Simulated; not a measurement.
Level of theory: DFT PBE, scalar-relativistic, plane waves, PAW. Settings: cutoff 420 eV, Γ-centred meshes spaced at most about 0.3 Å⁻¹, and about 0.25 Å⁻¹ or finer for metals (2π included), Gaussian smearing. No spin polarisation.

All energies are static (0 K, no zero-point motion).

Task: Which of these relaxed structures of Zr4ScO is the lowest in energy?
A.

Space group F-43m (No. 216). a = 8.984 Å, b = 8.984 Å, c = 8.984 Å, α = 90.00°, β = 90.00°, γ = 90.00°
```
atom  site  symmetry       x       y       z
  Zr   16e       .3m  0.6160  0.1160  0.8840
  Sc    4d      -43m  0.2500  0.2500  0.7500
   O    4c      -43m  0.2500  0.2500  0.2500
```

B.

Space group P6/mmm (No. 191). a = 5.204 Å, b = 5.204 Å, c = 5.364 Å, α = 90.00°, β = 90.00°, γ = 120.00°
| atom | site | symmetry | x | y | z |
| --- | --- | --- | --- | --- | --- |
| Zr | 4h | 3m. | 0.3333 | 0.6667 | 0.7538 |
| Sc | 1a | 6/mmm | 0.0000 | 0.0000 | 0.0000 |
| O | 1b | 6/mmm | 0.0000 | 0.0000 | 0.5000 |

C.

Space group P4/mmm (No. 123). a = 2.993 Å, b = 2.993 Å, c = 13.009 Å, α = 90.00°, β = 90.00°, γ = 90.00°
```
atom  site  symmetry       x       y       z
  Zr    2h       4mm  0.5000  0.5000  0.1980
  Zr    2g       4mm  0.0000  0.0000  0.6140
  Sc    1a     4/mmm  0.0000  0.0000  0.0000
   O    1d     4/mmm  0.5000  0.5000  0.5000
```

Result: C. The next of these, A, lies 0.57 eV/atom higher. Counting Sc or Zr atoms around O (for each partner element, those within 1.25 times its shortest distance or 1.15 times the sum of covalent radii, where it is the nearest in units of that sum or under 1.3): C has O 8; A has O 4; B has O 2. All come from invented guesses.

A magnetic state wasn't ruled out in cells without spin, among them P4/mmm, F-43m, P6/mmm. Cells relaxed within their symmetry can be saddle points. Some candidate types were left out of the draw beforehand, so a known form may be missing.
